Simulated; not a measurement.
# Run, YPt$_{3}$

Input file of the program:

```yaml
crystal:
  lattice:
    - [3.03344738, 4.87788408, 0.00059115]
    - [3.07989621, -4.90800014, -0.11524968]
    - [0.07873376, -0.05157642, -4.13948345]
  atoms:
    - { symbol: Pt, position: [0.831721, 0.183952, 0.772351] }
    - { symbol: Pt, position: [0.150635, 0.805176, 0.292619] }
    - { symbol: "Y", position: [0.333676, 0.610583, 0.766998] }
    - { symbol: "Y", position: [0.6258, 0.358262, 0.227412] }
    - { symbol: Pt, position: [0.295053, 0.134419, 0.769117] }
    - { symbol: Pt, position: [0.68022, 0.8753, 0.226533] }
    - { symbol: Pt, position: [0.129183, 0.313945, 0.247854] }
    - { symbol: Pt, position: [0.878472, 0.693017, 0.745069] }
kpoints:
  mp_grid: { grid: [4, 4, 4], shift: [0.0, 0.5, 0.0] }
magnetization:
  spin_polarized: false
scf:
  occupations: { method: fermi_dirac, width: 0.1269 }
  lower_state_search: "off"
  max_iter: 200
hamiltonian:
  pseudopotentials: { kind: paw }
  xc: r2scan
basis:
  ecutwfc: 500
  fft_grid_basis: typed
output:
  forces: true
  stress: true
  eigenvalues: true
  bader: true
  populations: true
  elf: true
  write_potential: true
  volumetric_format: npy
  dos:
    e_range: [-12, 8]
    de: 0.05
    projected: { site_lists: { Pt: [Pt], "Y": ["Y"] } }
checkpoint:
  read: saved_state
```

The saved state is an earlier solution for the same cell, perhaps on another mesh. 

Parts of the output:

```
band count auto-derived: 79 (N_el = 130.0; filled up to band 65; 78 by the electrons, moments and atoms)
Pseudopotentials: kind: paw
Pseudopotential: Pt, paw, valence charge 18, recommended cutoff 500 eV (meta_gga), Pt.paw
Pseudopotential: Y, paw, valence charge 11, recommended cutoff 500 eV (meta_gga), Y.paw
Functional definition: r2SCAN
  exchange = r2scan_x(k0 = k0, k1 = k1, a1 = a1)
  correlation = r2scan_c
Crystal: 8 atoms, lattice volume = 123.756 Å³
Basis set: ecut = 500 eV, 3149 PW (Γ), exchange–correlation on 180×180×128 points (64 copies of the dense FFT grid, shifted against one another)
Bands: 79, of which v1, the nominal top of the filled ones, is band 65 counted from 1 (64 counted from 0)
Symmetry: 1 space group operations
Space group: P1 (ITA 1), of the structure as read, at distance tolerance 5.0e-5 Å
k-points: 32 of 64 (time reversal used)
Initial density: read from a saved state, or passed on in memory by an earlier SCF of this step, an earlier step, the calling program or the single point that the run made first
Functional: x = r2scan, c = r2scan; τ floored in thin density (d = 2e-4 eV/Å³)
Free energy (F): -82943.7447 eV
Harris-Foulkes:  -82943.7447 eV  (|F-HF|=9.69e-8)
Internal energy: -82943.5573 eV  (E = F + TS)
E sigma→0 (E₀):  -82943.6510 eV
Entropy (-TS):   -0.1874 eV (-23.422 meV/atom)
Fermi energy:    22.3509 eV
--- Per-component energies (eV) ---
  E_band       = -952.4020
  E_kinetic    = 4500.7895
  E_local      = -10810.9758  (includes V_loc(G=0)·N_el)
  E_nonlocal   = 1315.2515
  E_hartree    = 4145.3494
  E_xc         = -1860.6144
  E_vxc        = -2505.2153  (∫ρ·V_xc dr)
  E_paw        = -62570.4751  (= ΣΔE_a)
  E_vpaw       = -1899.2327  (= ΣTr[D̂ρ^β])
  E_aug_tail   = 0.0009  (compensation charges beyond the density's cutoff)
  E_vtau       = 156.2691  (kinetic-family band-sum trace: ∫τ·v_τ [+ j·A + Jᵃ·Aᵃ] dr)
  E_ewald      = -17661.1865
  E_core_change = -1.6969  (= ΣΔE_core)
  E_smearing   = -0.1874  (= −TS)
--- Forces (eV/Å), atoms counted from 1 ---
  atom   1  Pt    -0.6986    -1.3096     4.0319
  atom   2  Pt     3.1051     1.2354     4.8947
  atom   3  Y      3.1038    -1.3527     1.2105
  atom   4  Y      0.4250     1.2591    -2.2332
  atom   5  Pt    -0.6456     1.1564     0.8704
  atom   6  Pt    -1.4384     1.3569    -3.1501
  atom   7  Pt    -0.9909     0.7997    -2.4767
  atom   8  Pt    -2.8605    -3.1452    -3.1476
--- Stress (GPa, compression-positive) ---
       39.1760       1.1584      10.0151
        1.1584      27.6234      -0.8491
       10.0151      -0.8491      62.4601
  P = ⅓ Tr σ = 43.0865 GPa (430.865 kbar)
--- Löwdin populations: 8 sites ---
  site symbol       q [e]
     0     Pt     17.8463
     1     Pt     17.8399
     2      Y     11.1500
     3      Y     11.1064
     4     Pt     17.8381
     5     Pt     17.8783
     6     Pt     17.7967
     7     Pt     17.8363
  spilling = 0.0054 (of n_electrons = 130.0000)
--- Bader charges: 8 sites ---
  site symbol  charge [e]  shift [e]
     0     Pt     -0.4883     0.0001
     1     Pt     -0.4745     0.0001
     2      Y      1.6724     0.0000
     3      Y      1.6983     0.0001
     4     Pt     -0.6230     0.0000
     5     Pt     -0.6191     0.0000
     6     Pt     -0.5900     0.0001
     7     Pt     -0.5758     0.0001
```

Origin: a known structure type with other elements, at an estimated volume, so it need not be a known compound. Caveats: the k mesh is coarse if the cell is a metal; atoms or cell far from equilibrium.

Cost: the run behind this (8 atoms in its input) took 2 min of wall time on one thread (processor not recorded). The program was a development build.
